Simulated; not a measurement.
The calculation used DFT PBE, scalar-relativistic, plane waves, PAW, and for the lanthanide a 4f-in-core norm-conserving potential. Settings: cutoff 690 eV, Γ-centred meshes spaced at most about 0.3 Å⁻¹, and about 0.25 Å⁻¹ or finer for metals (2π included), Gaussian smearing. Cells run with spin keep no moment; the others have no spin polarisation.

These are static total energies at zero pressure.

Problem. Order these relaxed structures of HoNbSe₃ by energy, lowest first, with the energy over the lowest of them.
A.

```
Ho Nb Se
1.0
     5.01116    0.00000    0.00000
     0.00000    5.01116    0.00000
     0.00000    0.00000    5.01116
Ho Nb Se
1 1 3
Direct
  0.50000 0.50000 0.50000
  0.00000 0.00000 0.00000
  0.50000 0.00000 0.00000
  0.00000 0.00000 0.50000
  0.00000 0.50000 0.00000
```

B.

```
Ho Nb Se
1.0
     4.69603    0.00000    0.00000
    -2.34801    4.06688    0.00000
     0.00000    0.00000    7.80493
Ho Nb Se
1 1 3
Direct
  0.00000 0.00000 0.93022
  0.00000 0.00000 0.28281
  0.33333 0.66667 0.16971
  0.66667 0.33333 0.16971
  0.00000 0.00000 0.59337
```

Solution. A (0 meV/atom), B (345 meV/atom). Forms: A cubic perovskite type, Pm-3m; B P6mm. Counting Se atoms around Ho and Nb (those within 1.25 times the shortest such distance or 1.15 times the sum of covalent radii, 1.27 where that leaves under three; a plus sign parts nearer from farther groups): A has Ho 12, Nb 6; B has Ho 1+6, Nb 1+6. Both come from invented guesses. The lowest form computed isn't among them: it has space group P4mm (No. 99), 31.2 Å³/atom and lies 282 meV/atom below the best shown.

Cells relaxed within their symmetry can be saddle points. Some candidate types were left out of the draw beforehand, so a known form may be missing.

The lanthanide is trivalent by construction, without f bands, f moments or other valences.
